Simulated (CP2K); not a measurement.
The system is RuN.

```
Ru N
1.0
     3.46120    0.00000    0.00000
     1.73060    2.99749    0.00000
     1.73060    0.99916    2.82606
Ru N
1 1
Direct
  0.00000 0.00000 0.00000
  0.25000 0.25000 0.25000
```

The cell comes from a database or a generator and needn't be the stable form of this composition.

Base run:

| Item | Value |
| --- | --- |
| Program | CP2K 2026.2 |
| Functional | OLYP |
| Potentials or basis | POTENTIAL_UZH Ru GTH-PBE-q16, N GTH-PBE-q5; TZVP-MOLOPT-PBE-GTH basis |
| Density cutoff | 9184 eV |
| k mesh | 9 × 9 × 9 |
| Occupations | fermi-dirac, width 0.05 eV |
| Spin | no spin polarisation |

Its results: band gap on the k mesh none (metal or under the smearing width); pressure -33.9 GPa.

The run is repeated on the same cell with these changes: functional from OLYP to HLE17. What comes out?

Band gap on the k mesh none (metal or under the smearing width); pressure -43.5 GPa.

Caveats: the potentials were made for another functional, which shifts forces and pressure; the basis of atomic orbitals isn't converged, which shifts pressures, moduli and gaps; the pressure on the cell as given is tens of GPa (some runs); the potentials were made for a functional far from this one (some runs); the cell as given lies far from equilibrium (some runs).

Run times: of two timed runs behind this (inputs of 2 atoms), the shorter took 58 s of wall time and the longer 3 min, on one thread of Arm Neoverse V1. Launch command: `OMP_NUM_THREADS=1 cp2k.psmp -i run_charges.inp -o run_charges.out`. The hosts were shared with other jobs, which can slow a run.
